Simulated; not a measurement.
Gd4Cl11O: frames of a relaxation, O_Cl, charge +0, atoms relaxed at the host's cell

Computed with a plane-wave PAW code (scalar-relativistic, PAW set soft_2): PBE, collinear spin, 420 eV cutoff, k-mesh 2×2×2.

Positions in Å and forces in eV/Å; free energies count from the last frame.

```
16
Lattice="-7.574 0.000 0.000 3.787 -6.559 0.000 0.000 0.000 8.118" Properties=species:S:1:pos:R:3:forces:R:3 pbc="T T T" step=1 dE=1.097eV
Gd   -3.802   -2.169    0.985    0.011   -0.483    0.222
Gd   -3.787   -2.186    5.074   -0.416   -0.190    0.038
Gd   -0.069   -4.383    3.076   -0.272   -0.234   -0.593
Gd    0.011   -4.397    7.174   -0.745   -0.096    0.179
O    -1.901   -4.523    0.992    1.474    0.968   -0.046
Cl   -1.940   -4.572    5.074   -0.020   -0.229    0.389
Cl    1.143   -5.954    1.015    0.011   -0.117    0.178
Cl    1.143   -5.954    5.074   -0.037    0.003   -0.007
Cl    0.798   -2.593    1.015   -0.312   -0.052    0.046
Cl    0.798   -2.593    5.074   -0.038   -0.072    0.122
Cl   -1.881   -2.160    3.147    0.207    0.479   -0.802
Cl   -1.929   -1.942    7.081    0.411   -0.284    0.322
Cl   -4.930   -0.606    3.044   -0.021    0.111   -0.161
Cl   -4.930   -0.606    7.103   -0.215    0.205    0.143
Cl   -4.585   -3.967    3.044   -0.064    0.018   -0.118
Cl   -4.585   -3.967    7.103    0.027   -0.026    0.087
```

```
16
Lattice="-7.574 0.000 0.000 3.787 -6.559 0.000 0.000 0.000 8.118" Properties=species:S:1:pos:R:3:forces:R:3 pbc="T T T" step=3 dE=0.313eV
Gd   -3.731   -2.261    1.016    0.072   -0.084    0.028
Gd   -3.865   -2.195    5.081    0.013   -0.007   -0.005
Gd   -0.113   -4.405    2.979   -0.273   -0.032   -0.290
Gd   -0.157   -4.416    7.206   -0.219   -0.027    0.238
O    -1.645   -4.276    1.035    0.795    0.216   -0.008
Cl   -1.996   -4.593    5.067   -0.013    0.035    0.014
Cl    1.165   -5.978    1.012   -0.080    0.083    0.018
Cl    1.036   -6.002    5.092   -0.020   -0.023   -0.001
Cl    0.809   -2.589    1.012   -0.301   -0.192    0.017
Cl    0.805   -2.669    5.095    0.040    0.008   -0.013
Cl   -1.852   -1.993    3.057    0.002   -0.049   -0.008
Cl   -1.860   -2.006    7.105    0.028   -0.003   -0.011
Cl   -4.969   -0.596    2.951   -0.059    0.004    0.030
Cl   -4.992   -0.600    7.209   -0.025    0.007   -0.027
Cl   -4.551   -3.986    3.013    0.017   -0.001    0.034
Cl   -4.529   -4.003    7.145    0.019    0.064   -0.016
```

```
16
Lattice="-7.574 0.000 0.000 3.787 -6.559 0.000 0.000 0.000 8.118" Properties=species:S:1:pos:R:3:forces:R:3 pbc="T T T" step=9 dE=0.000eV
Gd   -3.265   -2.249    1.023    0.008    0.000   -0.001
Gd   -3.917   -2.205    5.082    0.004    0.009    0.000
Gd   -0.326   -4.489    2.970   -0.002    0.002   -0.019
Gd   -0.328   -4.490    7.193   -0.001    0.000    0.018
O    -1.534   -4.063    1.023   -0.009    0.012    0.003
Cl   -2.145   -4.680    5.082    0.000    0.000   -0.005
Cl    1.166   -5.934    1.022   -0.002   -0.011    0.002
Cl    0.902   -6.019    5.083   -0.001    0.001   -0.002
Cl    0.493   -2.650    1.022    0.003   -0.004    0.003
Cl    0.874   -2.823    5.083   -0.010   -0.004   -0.001
Cl   -1.756   -1.926    3.285   -0.005    0.000    0.008
Cl   -1.756   -1.926    6.877   -0.006    0.001   -0.003
Cl   -5.007   -0.654    2.863    0.009    0.004    0.010
Cl   -5.008   -0.655    7.301    0.011    0.004   -0.011
Cl   -4.421   -3.903    2.867    0.001   -0.006   -0.007
Cl   -4.419   -3.903    7.298   -0.001   -0.008    0.004
```

Caveats: Gd without a U keeps its half-filled shell, but its 4f levels lie too near the Fermi level; open f or d shells may hold a state above the lowest.

Timing: 4 timed runs behind this (inputs of 8 to 16 atoms) needed 7.2 to 91 s of wall time each, on 8 threads of Arm Neoverse V1. For example: PBE single point (16 atoms), 7.2 s; PBE cell relaxation (8 atoms), 56 s; PBE relaxation (16 atoms), 91 s. Launch command: `dft run input.yaml --threads 8 --pin off --max-ram 14336MiB --backend cpu --events-out ev --progress --plain --runs-dir out`. The times give a sense of scale, and aren't a controlled comparison. The machines were shared, so the times are rough. The program was a development build.
